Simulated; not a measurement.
Trial structure of Si5W, not yet relaxed:

```xyz
6
Lattice="3.9374 0.0000 0.0000 -1.9687 3.4099 0.0000 0.0000 0.0000 6.8388" Properties=species:S:1:pos:R:3 pbc="T T T"
Si    0.0000    2.2733    4.5886
Si    1.9687    1.1366    4.5886
Si    1.9687    1.1366    2.2502
Si    0.0000    2.2733    2.2502
Si    0.0000    0.0000    3.4194
W     0.0000    0.0000    0.0000
```

Level of theory: DFT PBE, scalar-relativistic, plane waves, PAW. Plane waves to 420 eV, a k mesh through Γ of 6×6×4 on the computed 6-atom cell and Gaussian smearing (0.10 eV); no spin polarisation.

The zero of energy is the elements' standard structures at the same level; no fitted shifts are applied.

Question: What does a single point on this coarse mesh give?

Answer: The pressure is 8.5 GPa (the mean over three directions, positive in compression), the largest force is 3.89 eV/Å, and the energy is +1.36 eV/atom against the elements. The shortest distance is 2.27 Å.

Question: Is it a good guess?

Answer: A rough one: relaxing gains about 0.98 eV/atom (the start's value is from the coarse mesh, so the gain is rough) in 17 ionic steps and ends at +0.38 eV/atom on the finer mesh. The symmetry stays P6/mmm (No. 191). The volume per atom shrinks by 6.1 %, from 15.3 to 14.4 Å³. The shortest distance goes from 2.27 Å (Si–Si) to 2.46 Å (Si–Si). The ratio c/a of the conventional cell changes by a factor of 0.64. Conventional cell: a = 4.472 Å, c = 4.977 Å. Around Si on a site of symmetry 3m lie 5 Si at 2.46–2.58 Å, 3 W at 2.86 Å and 3 Si at 2.87 Å; around Si on a site of symmetry 6/mmm lie 2 W at 2.49 Å and 12 Si at 2.87 Å; W has 2 Si at 2.49 Å and 12 Si at 2.86 Å.

The last run used a 12×12×8 mesh (in the run's order of axes) for its 6-atom cell and Gaussian smearing of 0.10 eV. These runs have no spin–orbit coupling, which can matter for W. The relaxation can't lower the symmetry of the start, and the grade says only how near the guess is to its own end. A structure relaxed within its symmetry needn't be a true minimum. Another cell of Si5W relaxed alike, in P-62m, lies 142 meV/atom lower, so this cell isn't the stable form at this level.

Wall-clock times with 6 atoms in the input, where recorded: PBE single point, 6.7 s; PBE cell relaxation (3 runs), 85 s to 3 min each. They ran on one thread of Intel Xeon at 2.5 GHz (Skylake/Cascade Lake). Launch command: `dft run input.yaml --threads 1 --pin off --max-ram 2560MiB --backend cpu --events-out ev --progress --plain --runs-dir out`. Each time covers all that its run computed. The hosts were shared with other jobs. The program was a development build.
